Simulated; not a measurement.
# DySb: rattling a relaxed structure

The cell was reached from a generator's guess, though it ends in a space group that the Crystallography Open Database lists for this formula.

Method: DFT PBE, scalar-relativistic, plane waves, PAW, and for the lanthanide a 4f-in-core norm-conserving potential. Cutoff 630 eV; k points 16×16×16 on the computed 2-atom cell (Γ-centred); Gaussian smearing, width 0.10 eV; no spin polarisation.

The cell below (2 atoms, space group Fm-3m (No. 225)) is relaxed within its symmetry.

```
Dy Sb
1.0
     0.00000    3.09415    3.09415
     3.09415    0.00000    3.09415
     3.09415    3.09415    0.00000
Dy Sb
1 1
Cartesian
  0.0000 0.0000 0.0000
  3.0942 3.0942 3.0942
```

For the test a repeat of it with 4 atoms (edges 4.38, 4.38, 7.58 Å) was strained at random (σ = 1.5 % a component), the atoms were moved at random (σ = 0.05 Å), and all was relaxed again on a coarse 6×6×6 mesh (in the run’s order of axes) with 0.20 eV smearing, with no symmetry imposed.

These runs have no spin–orbit coupling, which can matter for Sb.

Question: Does it come back?

Answer: It returns, within 1 meV/atom of the unmoved cell on that mesh and with the same symmetry when read at 0.1 Å (C2/m at 0.01 Å, so small strains and shifts remain). So it is stable against the distortions that fit this cell and that this random move excites. Modes that don't fit the cell aren't tested.

The lanthanide is trivalent by construction, without f bands, f moments or other valences.

Wall-clock times, where recorded: PBE single point (4 atoms), 11 s; PBE cell relaxation (2 runs, 2 to 4 atoms), 63 s to 5.3 min each. They ran on one thread of Arm Neoverse V1. Launch command: `dft run input.yaml --threads 1 --pin off --max-ram 2560MiB --backend cpu --events-out ev --progress --plain --runs-dir out`. Each time covers all that its run computed. The hosts were shared with other jobs. The program was a development build.
